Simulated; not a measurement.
A trial cell of SiP₇, before relaxation:

```
Si P
1.0
     4.40000    0.00000    0.00000
     0.00000    3.32000    0.00000
     0.00000    0.00000   10.30000
Si P
1 7
Direct
  0.08100 0.00000 0.10200
  0.58100 0.50000 0.89800
  0.41900 0.50000 0.10200
  0.91900 0.00000 0.89800
  0.58100 0.00000 0.39800
  0.41900 0.00000 0.60200
  0.08100 0.50000 0.60200
  0.91900 0.50000 0.39800
```

These are results of DFT PBE, scalar-relativistic, plane waves, PAW, not measurements. Cutoff 420 eV, Gaussian smearing, Γ-centred meshes. Cell and atoms relax first on a coarse mesh, the cell is then made exact in the group found at 0.06 to 0.08 Å, and last on a converged mesh; the steps can't lower the symmetry of their start. No spin polarisation.

A guess keeps its type if space group and coordination stay and the shape of the cell changes little (axis ratios within about 15 %, angles within 6°); the volume may change.

Task: Does it keep its structure type, or change into something else?

Result: It keeps its type. The symmetry stays Pm (No. 6). The volume per atom grows by 1.2 %, from 18.8 to 19.0 Å³. The shortest distance goes from 2.22 Å (Si–P and P–P) to 2.25 Å (P–P). Counting neighbours within 15 % of an atom's shortest distance, the start has P 3, Si 3 and the end P 3, Si 3.

Energies over the elements count from the elements' standard structures at the same level, with no fitted energy shifts. The references include black phosphorus.

Task: At what energy does it end?

Result: +0.09 eV/atom. The separate elements lie lower, so it is unstable against them.

The last run used an 8×10×4 mesh (in the run's order of axes) for its 8-atom cell and Gaussian smearing of 0.10 eV. No dispersion correction is applied, so the spacing and binding between layers, chains or molecules are poorly described. An odd number of electrons in the primitive cell allows no gap without spin; a larger cell or a magnetic state could open one. The cell is a metal run without spin; a magnetic state may lie lower. The reference form of P is held partly by dispersion forces, which this level lacks. Symmetry constrained the relaxation, so the result can be a saddle point. Another cell of the same search, in R3m, lies 60 meV/atom lower, so this cell isn't the stable form at this level.

Run times: 3 of the runs behind this (PBE cell relaxation; inputs of 8 atoms) took 84 s to 11 min of wall time each, on one thread of Intel Xeon at 2.7 GHz. Launch command: `dft run input.yaml --threads 1 --pin off --max-ram 2560MiB --backend cpu --events-out ev --progress --plain --runs-dir out`. The hosts were shared, so the times are rough. The program was a development build.
